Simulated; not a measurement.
Relaxed free-standing sheet of LuP:

```
CELL_PARAMETERS angstrom
3.73872 0.00000 0.00000
0.00000 3.73872 0.00000
0.00000 0.00000 28.00000
ATOMIC_POSITIONS crystal
Lu 0.00000 0.00000 0.50000
P 0.50000 0.50000 0.50000
```

Computed with DFT PBE+D3(BJ), scalar-relativistic, plane waves, PAW. Settings: cutoff 420 eV, Γ-centred mesh 12×12×1 on the computed 2-atom cell, Gaussian smearing of 0.10 eV; no spin polarisation. The sheet is isolated along c (Coulomb cut-off).

For the sheet, the band gap on the sampled k points is none (metal or semimetal), the work function is 3.19 eV and the bader charges (e) is Lu1 1.72, P2 -1.72.

Path Γ–X–S–Y–Γ–S, 16 steps a segment, one row in 4; levels in eV from the Fermi level, bands counted among those of the PAW valence electrons:

```csv
k (1/Å),point,band 14,band 15,band 16,band 17,band 18,band 19
0.000,Γ,-0.46,0.00,0.00,0.28,2.49,2.79
0.210,,-1.50,-0.64,0.33,0.74,2.60,2.97
0.420,,-2.28,-1.56,0.74,1.73,2.47,3.17
0.630,,-2.32,-2.18,1.24,2.53,3.14,3.40
0.840,X,-2.40,-2.34,1.52,2.62,3.50,4.22
1.050,,-2.40,-2.19,1.60,2.10,3.98,4.17
1.260,,-2.36,-1.75,1.41,1.79,2.86,4.69
1.470,,-2.31,-1.08,0.93,1.53,1.91,4.01
1.681,S,-2.29,-0.54,0.76,0.76,1.80,3.50
1.891,,-2.31,-1.08,0.93,1.53,1.91,4.01
2.101,,-2.36,-1.75,1.41,1.79,2.86,4.69
2.311,,-2.40,-2.19,1.60,2.10,3.98,4.17
2.521,Y,-2.40,-2.34,1.52,2.62,3.50,4.22
2.731,,-2.32,-2.18,1.24,2.53,3.14,3.40
2.941,,-2.28,-1.56,0.74,1.73,2.47,3.17
3.151,,-1.50,-0.64,0.33,0.74,2.60,2.97
3.361,Γ,-0.46,0.00,0.00,0.28,2.49,2.79
3.658,,-1.82,-1.44,0.57,1.56,2.47,2.82
3.955,,-2.06,-2.02,1.23,1.65,3.51,3.67
4.252,,-2.26,-1.35,1.00,1.84,2.12,4.12
4.550,S,-2.29,-0.54,0.76,0.76,1.80,3.50
```

Spin-orbit coupling is left out, which matters for the bands of heavy elements. The sheet is a generated trial structure of the square type, which may not exist.

The PBE+D3(BJ) single point behind this (2 atoms in its input) took 48 s on 2 threads of Arm Neoverse V1, with a peak memory of 0.77 GiB. Command: `dft run input.yaml --threads 2 --pin off --max-ram 5632MiB --backend cpu --events-out ev --progress --plain --runs-dir out`. The host was shared, so the time is rough. The program was a development build.
